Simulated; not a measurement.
An input:

```yaml
crystal:
  lattice:
    - [4.9801834321, 0.0, 0.0]
    - [-2.490091716, 4.3129653677, 0.0]
    - [0.0, 0.0, 8.123620221]
  atoms:
    - { symbol: K, position: [0.3333333333, 0.6666666667, 0.25] }
    - { symbol: K, position: [0.6666666667, 0.3333333333, 0.75] }
hamiltonian:
  xc: rpbe
  pseudopotentials:
    kind: paw
    paw:
      K: "pseudopotentials/K.paw"
basis:
  ecutwfc: 420
  fft_grid_basis: typed
kpoints:
  mp_grid: { grid: [9, 9, 5], shift: [0, 0, 0] }
magnetization:
  spin_polarized: false
scf:
  occupations: { method: fermi_dirac, width: 0.1 }
  lower_state_search: "off"
output:
  stress: true
  write_density: true
  write_potential: true
  elf: true
  volumetric_format: npy
```

Terminal output

```
Engine: dft, aarch64-unknown-linux-gnu
Pseudopotentials: kind: paw
Pseudopotential: K, paw, valence charge 9, recommended cutoff 420 eV (normal) 
Functional definition: RPBE
  parameter kappa = 0.804
  parameter beta = 0.06672455060314922
  exchange = rpbe_x(kappa = kappa, mu = beta*pi^2/3)
  correlation = pbe_c(beta = beta)
Crystal: 2 atoms, lattice volume = 174.490 Å³
Basis set: ecut = 420 eV, 3405 PW (Γ)
Bands: 13, of which v1, the nominal top of the filled ones, is band 9 counted from 1 (8 counted from 0)
Symmetry: 24 space group operations
Space group: P63/mmc (ITA 194), of the structure as read, at distance tolerance 5.6e-5 Å
k-points: 36 of 405
Non-local potential: K, projectors of the file, l = 0: 3, l = 1: 2, l = 2: 2
PAW form: soft (Blöchl's): semilocal exchange-correlation on the pseudo side does not see the compensation charge
PAW frozen core: K, regenerated for the run's functional, and the local potential with it (the file was generated under x = pbe(κ = 0.804, μ = 0.2195149727645171), c = pbe(β = 0.06672455060314922))
PAW one-centre angular grid: K, 110 points (default); XC on 64 Gauss nodes
Initial density: superposition of atomic densities (neutral atoms: chi_scale 0, normalization atom), corrected by the library's trained network
Initial wavefunctions: pseudopotential atomic-orbital guess
Functional: x = rpbe, c = pbe(β = 0.06672455060314922)
SCF iter   1: F=—  HF=-3084.190169 eV  |F-HF|=—  |Δ(HF+E_count)|=         —  Δρ=1.46e-3  dr2=1.79e-3  ethr=1.77e-3  ⟨swp⟩=6.4  Hψ=3186  notcnv=0
SCF iter   2: F=—  HF=-3084.190300 eV  |F-HF|=—  |Δ(HF+E_count)|=   1.31e-4  Δρ=8.08e-4  dr2=8.43e-4  ethr=9.96e-6  ⟨swp⟩=2.0  Hψ=883  notcnv=0
SCF iter   3: F=—  HF=-3084.191023 eV  |F-HF|=—  |Δ(HF+E_count)|=   7.23e-4  Δρ=1.94e-4  dr2=1.22e-4  ethr=4.68e-6  ⟨swp⟩=2.8  Hψ=847  notcnv=0
SCF iter   4: F=—  HF=-3084.191044 eV  |F-HF|=—  |Δ(HF+E_count)|=   2.04e-5  Δρ=9.34e-5  dr2=5.07e-5  ethr=6.79e-7  ⟨swp⟩=1.0  Hψ=468  notcnv=0
SCF iter   5: F=—  HF=-3084.191015 eV  |F-HF|=—  |Δ(HF+E_count)|=   2.87e-5  Δρ=5.37e-5  dr2=4.52e-6  ethr=2.82e-7  ⟨swp⟩=2.5  Hψ=680  notcnv=0
SCF iter   6: F=-3084.191016 eV  HF=-3084.191016 eV  |F-HF|=1.52e-7  |Δ(HF+E_count)|=   8.71e-7  Δρ=6.52e-6  dr2=7.75e-8  ethr=5.56e-10  ⟨swp⟩=7.2  Hψ=3526  notcnv=0
SCF 1 converged in 6 iterations: F = -3084.191016 eV  dr2 = 7.75e-8
SCF converged after 6 iterations
Free energy (F): -3084.191016 eV
Harris-Foulkes:  -3084.191016 eV  (|F-HF|=1.52e-7)
Internal energy: -3084.137552 eV  (E = F + TS)
E sigma→0 (E₀):  -3084.164284 eV
Entropy (-TS):   -0.053464 eV (-26.732 meV/atom)
Fermi energy:    1.245174 eV
--- Per-component energies (eV) ---
  E_band       = -297.853702
  E_kinetic    = 504.189343
  E_local      = -1583.286471  (includes V_loc(G=0)·N_el)
  E_nonlocal   = 23.927395
  E_hartree    = 570.074871
  E_xc         = -268.826952
  E_vxc        = -326.378031  (∫ρ·V_xc dr)
  E_paw        = -1570.586499  (= ΣΔE_a)
  E_vpaw       = -56.450407  (= ΣTr[D̂ρ^β])
  E_aug_tail   = -0.000007  (compensation charges beyond the density's cutoff)
  E_ewald      = -759.530622
  E_core_change = -0.098611  (= ΣΔE_core)
  E_smearing   = -0.053464  (= −TS)
  E_closure    = 0.000000  (closes the sum)
  Σ components = -3084.191016   (vs F -3084.191016, Δ=0.00e0)
--- Stress (GPa, compression-positive) ---
       -0.211430      -0.000000       0.000000
       -0.000000      -0.211430       0.000000
        0.000000       0.000000      -0.174491
  P = ⅓ Tr σ = -0.1991 GPa (-1.991 kbar)
--- Band table (eV; the first three rows and the last of 36) ---
  k-point 0: bands = ["-31.1100", "-31.1085", "-14.5569", "-14.5281", "-14.5281", "-14.5232", "-14.5232", "-14.5226", "-0.6814", "1.5751", "1.7103", "5.1735", "5.1735"]
  k-point 1: bands = ["-31.1098", "-31.1086", "-14.5536", "-14.5277", "-14.5277", "-14.5259", "-14.5236", "-14.5236", "-0.5792", "0.8593", "2.5137", "4.9883", "5.1607"]
  k-point 2: bands = ["-31.1095", "-31.1090", "-14.5451", "-14.5345", "-14.5264", "-14.5264", "-14.5249", "-14.5249", "-0.2774", "0.2101", "3.4163", "4.2874", "5.1794"]
  k-point 35: bands = ["-31.1081", "-31.1081", "-14.5499", "-14.5499", "-14.5452", "-14.5422", "-14.5299", "-14.5299", "2.2448", "2.3446", "2.3446", "2.5681", "2.8827"]
```

The RPBE equation of state behind this (2 atoms in its input) took 2.5 s of wall time on 2 threads (processor not recorded). The program was a development build.
